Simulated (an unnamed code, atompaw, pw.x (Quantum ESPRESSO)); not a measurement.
What a changed setting does to a pw.x run (fcc Ga)

Potential: PAW, atompaw 4.2.0.5, LDA (PW92); core [Ar], reference 3d10 4s2 4p1; waves: 4s (bound): rc 2.25 bohr; 4s channel at 4.1 Ry: rc 2.25 bohr; 4p (bound): rc 1.65 bohr; 4p channel at 1.25 Ry: rc 1.65 bohr; 3d (bound): rc 1.35 bohr; 3d channel at -0.25 Ry: rc 1.35 bohr; local part: bessel scheme, radius 2.00 bohr; core correction: smooth core density matched at 2.20 bohr; augmentation: sinc compensation charge, radius 2.10 bohr; PAW radius 2.25 bohr; waves and projectors: custom polynom vanderbiltortho.

The reference run (k-mesh 14³, cutoffs 170/900 Ry, Fermi–Dirac 0.01 Ry, mixing_beta 0.4, conv_thr 1e-9, no spin) gives 0.18 GPa at 17.150 Å³/atom, where all-electron LAPW gives -0.02 GPa. This run, with its own iteration cap, changes tot_charge to -2, a wrong or extreme entry chosen on purpose.

```
&control
  calculation='scf', prefix='x', pseudo_dir='./', outdir='./tmp', tstress=.true., disk_io='none'
/
&system
  ibrav=0, nat=1, ntyp=1, ecutwfc=170, ecutrho=900, nbnd=14,
  occupations='smearing', smearing='fd', degauss=0.01, tot_charge=-2
/
&electrons
  conv_thr=1e-09, mixing_beta=0.4, electron_maxstep=70
/
ATOMIC_SPECIES
Ga 1.0 Ga.UPF
CELL_PARAMETERS angstrom
  0.00000000 2.04681242 2.04681242
  2.04681242 0.00000000 2.04681242
  2.04681242 2.04681242 0.00000000
ATOMIC_POSITIONS crystal
Ga 0.0000 0.0000 0.0000
K_POINTS automatic
14 14 14 0 0 0
```

```bash
pw.x < Ga.scf.in > Ga.scf.out
```

**Question.** How does the run end?

**Answer.** It converges in 10 iterations; the free energy moves by +30.11 eV/atom and the pressure by +355.71 GPa. The cell is charged against a uniform background, so energy and pressure depend on the zero of the potential and are not those of the crystal.

```
Message from routine setup:
     using ibrav=0 with symmetry is DISCOURAGED, use correct ibrav instead
     lattice parameter (alat)  =       5.4701  a.u.
     unit-cell volume          =     115.7339 (a.u.)^3
     number of electrons       =        15.00
     number of Kohn-Sham states=           14
     kinetic-energy cutoff     =     170.0000  Ry
     charge density cutoff     =     900.0000  Ry
     scf convergence threshold =      1.0E-09
     Exchange-correlation= SLA PW NOGX NOGC
     number of k points=   104  Fermi-Dirac smearing, width (Ry)=  0.0100
     iteration #  1     ecut=   170.00 Ry     beta= 0.40
     total energy              =    -269.84770641 Ry
     estimated scf accuracy    <       2.09143841 Ry
     iteration #  2     ecut=   170.00 Ry     beta= 0.40
     total energy              =    -270.15832796 Ry
     estimated scf accuracy    <       0.10677334 Ry
     iteration #  3     ecut=   170.00 Ry     beta= 0.40
     total energy              =    -270.15853675 Ry
     estimated scf accuracy    <       0.03516862 Ry
     iteration #  4     ecut=   170.00 Ry     beta= 0.40
     total energy              =    -270.15506413 Ry
     estimated scf accuracy    <       0.00783912 Ry
     iteration #  5     ecut=   170.00 Ry     beta= 0.40
     total energy              =    -270.15626613 Ry
     estimated scf accuracy    <       0.00001218 Ry
     iteration #  6     ecut=   170.00 Ry     beta= 0.40
     total energy              =    -270.15647358 Ry
     estimated scf accuracy    <       0.00000338 Ry
     iteration #  7     ecut=   170.00 Ry     beta= 0.40
     total energy              =    -270.15647063 Ry
     estimated scf accuracy    <       0.00000729 Ry
     iteration #  8     ecut=   170.00 Ry     beta= 0.40
     total energy              =    -270.15647383 Ry
     estimated scf accuracy    <       0.00000031 Ry
     iteration #  9     ecut=   170.00 Ry     beta= 0.40
     total energy              =    -270.15647392 Ry
     estimated scf accuracy    <          1.4E-09 Ry
     iteration # 10     ecut=   170.00 Ry     beta= 0.40
     the Fermi energy is    16.7209 ev
!    total energy              =    -270.15647392 Ry
     estimated scf accuracy    <          9.1E-10 Ry
     smearing contrib. (-TS)   =      -0.00212112 Ry
     The total energy is F=E-TS. E is the sum of the following terms:
     one-electron contribution =     -85.13033779 Ry
     hartree contribution      =      28.30358169 Ry
     xc contribution           =     -17.82659738 Ry
     ewald contribution        =    -100.16271171 Ry
     one-center paw contrib.   =     -95.33828762 Ry
     convergence has been achieved in  10 iterations
          total   stress  (Ry/bohr**3)                   (kbar)     P=     3558.97
     Message from routine punch:
     Nothing written, as per user request (disk_io='none')
```

The run took about 81 s on one core of a shared host (Intel(R) Xeon(R) Platinum 8488C, 96 threads, 744 GiB, load 37).

Quantum ESPRESSO was version 7.5.
